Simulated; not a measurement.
An input:

```yaml
crystal:
  lattice:
    - [2.1728641133, 0.0, 0.0]
    - [0.0, 2.1728641133, 0.0]
    - [0.0, 0.0, 2.1728641133]
  atoms:
    - { symbol: Be, position: [0.0, 0.0, 0.0] }
hamiltonian:
  xc: pbe
  pseudopotentials:
    kind: paw
    paw:
      Be: "pseudopotentials/Be.paw"
basis:
  ecutwfc: 420
  fft_grid_basis: typed
kpoints:
  mp_grid: { grid: [16, 16, 16], shift: [0, 0, 0] }
magnetization:
  spin_polarized: false
scf:
  occupations: { method: fermi_dirac, width: 0.1 }
  lower_state_search: "off"
output:
  stress: true
  write_density: true
  write_potential: true
  elf: true
  volumetric_format: npy
```

and its output:

```
Engine: dft, x86_64-unknown-linux-gnu
Pseudopotentials: kind: paw
Pseudopotential: Be, paw, valence charge 2, recommended cutoff 420 eV (normal) 
Functional definition: PBE
  parameter kappa = 0.804
  parameter beta = 0.06672455060314922
  exchange = pbe_x(kappa = kappa, mu = beta*pi^2/3)
  correlation = pbe_c(beta = beta)
Crystal: 1 atoms, lattice volume = 10.259 Å³
Basis set: ecut = 420 eV, 203 PW (Γ)
Bands: 5, of which v1, the nominal top of the filled ones, is band 1 counted from 1 (0 counted from 0)
Symmetry: 48 space group operations
Space group: Pm-3m (ITA 221), of the structure as read, at distance tolerance 2.2e-5 Å
k-points: 165 of 4096
Non-local potential: Be, projectors of the file, l = 0: 2, l = 1: 2, l = 2: 1
PAW form: soft (Blöchl's): semilocal exchange-correlation on the pseudo side does not see the compensation charge
PAW one-centre angular grid: Be, 110 points (default); XC on 64 Gauss nodes
Initial density: superposition of atomic densities (neutral atoms: chi_scale 0, normalization atom), corrected by the library's trained network
Initial wavefunctions: pseudopotential atomic-orbital guess
Functional: x = pbe(κ = 0.804, μ = 0.2195149727645171), c = pbe(β = 0.06672455060314922)
SCF iter   1: F=—  HF=-91.766397 eV  |F-HF|=—  |Δ(HF+E_count)|=         —  Δρ=8.35e-4  dr2=3.64e-5  ethr=1.77e-3  ⟨swp⟩=4.8  Hψ=7908  notcnv=0
SCF iter   2: F=—  HF=-91.766459 eV  |F-HF|=—  |Δ(HF+E_count)|=   6.15e-5  Δρ=4.13e-4  dr2=8.45e-6  ethr=1.82e-6  ⟨swp⟩=1.8  Hψ=2274  notcnv=0
iter 3 did not close the SCF: its close was put off for the readings that it lacked (scf_convergence_deferred on its scf_iter line)
SCF iter   3: F=-91.766472 eV  HF=-91.766472 eV  |F-HF|=1.66e-8  |Δ(HF+E_count)|=   1.30e-5  Δρ=1.76e-5  dr2=1.19e-8  ethr=4.23e-7  ⟨swp⟩=1.8  Hψ=1223  notcnv=0
iter 4 did not close the SCF: its close was put off for the readings that it lacked (scf_convergence_deferred on its scf_iter line)
SCF iter   4: F=-91.766472 eV  HF=-91.766472 eV  |F-HF|=5.27e-11  |Δ(HF+E_count)|=   1.68e-8  Δρ=8.72e-7  dr2=4.70e-11  ethr=5.97e-10  ⟨swp⟩=1.8  Hψ=1241  notcnv=0
iter 5 did not close the SCF: its close was put off for the readings that it lacked (scf_convergence_deferred on its scf_iter line)
SCF iter   5: F=-91.766472 eV  HF=-91.766472 eV  |F-HF|=5.68e-14  |Δ(HF+E_count)|=  5.64e-11  Δρ=3.08e-8  dr2=4.02e-14  ethr=2.35e-12  ⟨swp⟩=1.8  Hψ=1238  notcnv=0
SCF iter   6: F=-91.766472 eV  HF=-91.766472 eV  |F-HF|=4.26e-14  |Δ(HF+E_count)|=  7.11e-14  Δρ=1.83e-9  dr2=2.30e-16  ethr=1.00e-12  ⟨swp⟩=2.5  Hψ=2517  notcnv=0
SCF 1 converged in 6 iterations: F = -91.766472 eV  dr2 = 2.30e-16
SCF converged after 6 iterations
Free energy (F): -91.766472 eV
Harris-Foulkes:  -91.766472 eV  (|F-HF|=4.26e-14)
Internal energy: -91.754081 eV  (E = F + TS)
E sigma→0 (E₀):  -91.760276 eV
Entropy (-TS):   -0.012391 eV (-12.391 meV/atom)
Fermi energy:    5.604598 eV
--- Per-component energies (eV) ---
  E_band       = 3.369558
  E_kinetic    = 18.119966
  E_local      = 0.720861  (includes V_loc(G=0)·N_el)
  E_nonlocal   = 5.172426
  E_hartree    = 0.068173
  E_xc         = -18.625744
  E_vxc        = -19.307034  (∫ρ·V_xc dr)
  E_paw        = -59.604027  (= ΣΔE_a)
  E_vpaw       = -1.473007  (= ΣTr[D̂ρ^β])
  E_aug_tail   = -0.000001  (compensation charges beyond the density's cutoff)
  E_ewald      = -37.605737
  E_smearing   = -0.012391  (= −TS)
  E_closure    = 0.000000  (closes the sum)
  Σ components = -91.766472   (vs F -91.766472, Δ=0.00e0)
--- Stress (GPa, compression-positive) ---
        0.153355       0.000000       0.000000
        0.000000       0.153355       0.000000
        0.000000       0.000000       0.153355
  P = ⅓ Tr σ = 0.1534 GPa (1.534 kbar)
--- Band table (eV; the first three rows and the last of 165) ---
  k-point 0: bands = ["-4.0484", "19.1657", "19.1657", "19.1657", "24.8286"]
  k-point 1: bands = ["-3.9516", "17.8318", "19.2624", "19.2624", "24.9473"]
  k-point 2: bands = ["-3.6618", "15.4031", "19.5477", "19.5477", "25.3021"]
  k-point 164: bands = ["11.0002", "11.0002", "11.0002", "18.8613", "18.8613"]
```

Launched by

```sh
dft run input.yaml --threads 1 --pin off --max-ram 3584MiB --backend cpu --events-out ev --progress --plain --runs-dir out
```

On 1 thread of Intel(R) Xeon(R) Platinum 8259CL CPU @ 2.50GHz (Skylake/Cascade Lake) (shared host) this took about 2.1 s of wall time and 1.9 s of CPU time.
